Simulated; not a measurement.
# Si started on a N site in β-Si3N4, 42 atoms, charge +3 (first site at 0.700, 0.670, 0.417 in fractions of the cell)

All numbers come from an electronic-structure code (PAW, plane waves, no spin–orbit coupling) at the single k point (¼, ¼, ¼) without its symmetry partners. The atoms were relaxed with PBEsol in a fixed cell; other functionals are single points on those atoms unless said otherwise. The valence top and gap of the host come from its small cell on a dense mesh, with the band extrema sought between the mesh points, lined up by the mean potential, PBEsol gap 4.19 eV, HSE06 gap 5.76 eV. The charge correction uses an assumed dielectric constant of 8.

Cell: a = 7.625 Å, b = 7.625 Å, c = 8.731 Å, α = 90.00°, β = 90.00°, γ = 120.00°.

Nearest atoms after relaxation, from the placed atom (for vacancies from the middle of the vacant sites): N at 1.96 Å, N at 2.12 Å, Si at 2.19 Å, Si at 2.31 Å, Si at 2.40 Å, Si at 2.54 Å, N at 2.77 Å, N at 2.80 Å.

Chemical potentials μ are those of reference phases of the elements at zero temperature by the same functional (the usual solids, diamond for C, grey Sn, and the molecules H2, N2, O2, F2, Cl2, Br2 and S8).

```
functional  E(defect) − E(host) − Σ nμ + q·E_VBM (eV)  monopole (eV)  alignment (eV)  formation energy at E_F = VBM (eV)  moment (μB)                         wall time, shared host
    PBEsol                                       4.39           3.00            0.33                                7.72  0 (no spin)  32 s on 7 threads of Neoverse-V2 (relaxation)
     HSE06                                       2.51           3.00            0.49                                6.00  0 (no spin)               34 s on 7 threads of Neoverse-V2
```

HSE06 one-electron levels near the gap (the ten most localised at most), from the host's valence top, not corrected for the charge's images:

```csv
level (eV),spin,filling,atoms sharing it,element of the atom with most weight
0.43,both,2.00,10.3,Si
3.50,both,0.00,6.3,Si
3.85,both,0.00,7.3,Si
5.50,both,0.00,20.5,spread
5.93,both,0.00,26.2,spread
```

All elements are taken at their own reference at once; growth conditions shift these energies, within the limits that competing phases set.

One k point and a cell of this size can leave errors of several tenths of an eV in such numbers.
